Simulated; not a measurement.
All numbers below come from an electronic-structure code, DFT PBE, scalar-relativistic, plane waves, PAW. All cells share a 420 eV cutoff and Γ-centred k meshes spaced about 0.3 Å⁻¹ or finer (0.25 for metals, 2π included). No spin polarisation in the final relaxations.

All energies are static (0 K, no zero-point motion). All come from trial cells, and lower structures may exist.

Problem. Which of these relaxed structures of Sn5H is the lowest in energy?
1.

```
Sn H
1.0
     4.71036    0.00000    0.00000
    -2.35518    4.07929    0.00000
     0.00000    0.00000   20.85087
Sn H
10 2
Direct
  0.66667 0.33333 0.38721
  0.33333 0.66667 0.61279
  0.00000 0.00000 0.79340
  0.00000 0.00000 0.65598
  0.66667 0.33333 0.83925
  0.00000 0.00000 0.20660
  0.00000 0.00000 0.34402
  0.33333 0.66667 0.16075
  0.33333 0.66667 0.02292
  0.66667 0.33333 0.97708
  0.66667 0.33333 0.47093
  0.33333 0.66667 0.52907
```

2.

```
Sn H
1.0
    -1.69472    1.69472   12.49460
     1.69472   -1.69472   12.49460
     1.69472    1.69472  -12.49460
Sn H
5 1
Direct
  0.00000 0.00000 0.00000
  0.39681 0.39681 0.00000
  0.60319 0.60319 0.00000
  0.20178 0.20178 0.00000
  0.79822 0.79822 0.00000
  0.50000 0.50000 0.00000
```

3.

```
Sn H
1.0
     1.66804    0.96304   15.51932
    -1.66804    0.96304   15.51932
     0.00000   -1.92608   15.51932
Sn H
5 1
Direct
  0.58732 0.58732 0.58732
  0.00379 0.00379 0.00379
  0.40420 0.40420 0.40420
  0.79821 0.79821 0.79821
  0.19293 0.19293 0.19293
  0.96355 0.96355 0.96355
```

Solution. 1. It has Sn and H ordered on diamond sites, space group P-3m1 (No. 164); the next, 3, with space group R3m (No. 160), lies 115 meV/atom higher. Counting Sn atoms around H (those within 1.25 times the shortest such distance or 1.15 times the sum of covalent radii, 1.27 where that leaves under three), the lowest and the next both have H 1. Even the lowest lies +0.08 eV/atom against the elements.

No dispersion correction is applied, so the spacing and binding between layers, chains or molecules are poorly described (P-3m1), and this can change margins and order among such cells. With hydrogen, zero-point motion can shift such differences by 10 meV/atom or more. A magnetic state wasn't ruled out in cells without spin, among them R3m, I4/mmm. With atoms moved at random, P-3m1 came back. Without a clear test, and held by symmetry: R3m and I4/mmm. Some candidate types were left out of the draw beforehand, so a known form may be missing.

Run times: 5 of the runs behind this (PBE cell relaxation; inputs of 6 to 12 atoms) took 42 s to 8.3 min of wall time each (median 1.7 min), on one thread of Arm Neoverse V2. Launch command: `dft run input.yaml --threads 1 --pin off --max-ram 2560MiB --backend cpu --events-out ev --progress --plain --runs-dir out`. The hosts were shared, and the program was a development build.
